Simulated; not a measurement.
## Se started on an As site in zincblende GaAs, 64 atoms, charge 0

All numbers come from an electronic-structure code (PAW, plane waves, no spin–orbit coupling) at the single k point (¼, ¼, ¼) without its symmetry partners. The atoms were relaxed with PBEsol in a fixed cell; other functionals are single points on those atoms unless said otherwise. The valence top and gap of the host come from its small cell on a dense mesh, with the band extrema sought between the mesh points, lined up by the mean potential, PBEsol gap 0.42 eV, r²SCAN gap 0.99 eV.

Cell: a = 11.320 Å, b = 11.320 Å, c = 11.320 Å, α = 90.00°, β = 90.00°, γ = 90.00°.

Nearest atoms after relaxation, from the placed atom (for vacancies from the middle of the vacant sites): Ga at 2.55 Å, Ga at 2.55 Å, Ga at 2.55 Å, Ga at 2.55 Å.

Chemical potentials μ are those of reference phases of the elements at zero temperature by the same functional (the usual solids, diamond for C, grey Sn, and the molecules H2, N2, O2, F2, Cl2, Br2 and S8).

```
functional  E(defect) − E(host) − Σ nμ + q·E_VBM (eV)  monopole (eV)  alignment (eV)  formation energy at E_F = VBM (eV)  moment (μB)              wall time, shared host
    PBEsol                                       0.33           0.00            0.00                                0.33          0.8  6.9 s on NVIDIA GB200 (relaxation)
```

Estimate the formation energy and moment that r²SCAN gives on these atoms.

0.66 eV at E_F = VBM, moment 1.0 μB.

All elements are taken at their own reference at once; growth conditions shift these energies, within the limits that competing phases set.

One k point and a cell of this size can leave errors of several tenths of an eV in such numbers.

Selenium has one more valence electron than the arsenic it replaces. Four electron pairs suffice for the bonds to gallium, so the extra electron goes into a conduction-band-like state, as expected of the familiar shallow donor. The moments of 0.8 and 1.0 μB fit one wholly or largely spin-polarised electron, but they don't show that it is bound to selenium. In GaAs the light electron mass and strong dielectric screening spread the donor orbital far beyond a cell of this size.

The four equal Ga–Se distances of 2.55 Å are somewhat longer than the host's Ga–As bonds, although selenium is no larger than arsenic. This suggests that size mismatch isn't the cause; the extra electron's antibonding character and weaker attraction between selenium and its gallium neighbours probably both contribute. The rise in formation energy from 0.33 to 0.66 eV may partly reflect the higher conduction states in r²SCAN. Without the positive charge state, the results give neither a donor level nor an ionisation energy.
